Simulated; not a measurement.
Theory: DFT PBE+D3(BJ), scalar-relativistic, plane waves, PAW. Settings: cutoff 420 eV, Γ-centred meshes spaced at most about 0.3 Å⁻¹, and about 0.25 Å⁻¹ or finer for metals (2π included), Gaussian smearing. No spin polarisation in the final relaxations.

All energies are static (0 K, no zero-point motion).

Two relaxed structures of IO:

A.

```xyz
2
Lattice="3.2920 0.0000 0.0000 -1.6460 2.8510 0.0000 0.0000 0.0000 3.6364" Properties=species:S:1:pos:R:3 pbc="T T T"
I     0.0000    0.0000    1.8182
O     1.6460    0.9503    0.0000
```

B.

```xyz
4
Lattice="3.8547 0.0000 0.0000 -1.9274 3.3383 0.0000 0.0000 0.0000 5.9692" Properties=species:S:1:pos:R:3 pbc="T T T"
I     0.0000    0.0000    0.0000
I     0.0000    0.0000    2.9846
O     0.0000    2.2255    1.4923
O     1.9274    1.1128    4.4769
```

Task: Which is lower in energy, and by how much?

Result: A is lower, by 147 meV/atom. A has the tungsten carbide type, space group P-6m2 (No. 187), 17.1 Å³/atom and no gap on its mesh; B has the nickel arsenide type, space group P6_3/mmc (No. 194), 19.2 Å³/atom and no gap. Counting O atoms around I (those within 1.25 times the shortest such distance or 1.15 times the sum of covalent radii, 1.27 where that leaves under three; the shortest distance is added where it exceeds 1.18 times the sum of covalent radii), A has I 6 from 2.6 Å and B has I 6 from 2.7 Å. B holds I–I chains (shortest 2.98 Å); in A the shortest I–I distance is 3.29 Å, near bonding range too. The denser one is the lower, and pressure would at first widen the difference. Even the lower one lies +0.74 eV/atom against the reference forms of the elements (uncorrected), so neither is stable at this level. Both come from invented guesses. A third cell relaxed alike, in P6_3/mmc, lies 77 meV/atom below the lower of the two.

Spin–orbit coupling, which can matter for I, is left out. In P-6m2 an odd number of electrons in the primitive cell allows no gap without spin; a larger cell or a magnetic state could open one. A magnetic state wasn't ruled out in cells without spin, among them P-6m2, P6_3/mmc. Cells relaxed within their symmetry can be saddle points.

Run times: 3 of the runs behind this (PBE+D3(BJ) cell relaxation; inputs of 2 to 4 atoms) took 2.2 to 2.9 min of wall time each, on one thread of Arm Neoverse N1. Launch command: `dft run input.yaml --threads 1 --pin off --max-ram 2560MiB --backend cpu --events-out ev --progress --plain --runs-dir out`. The hosts were shared, so the times are rough. The program was a development build.
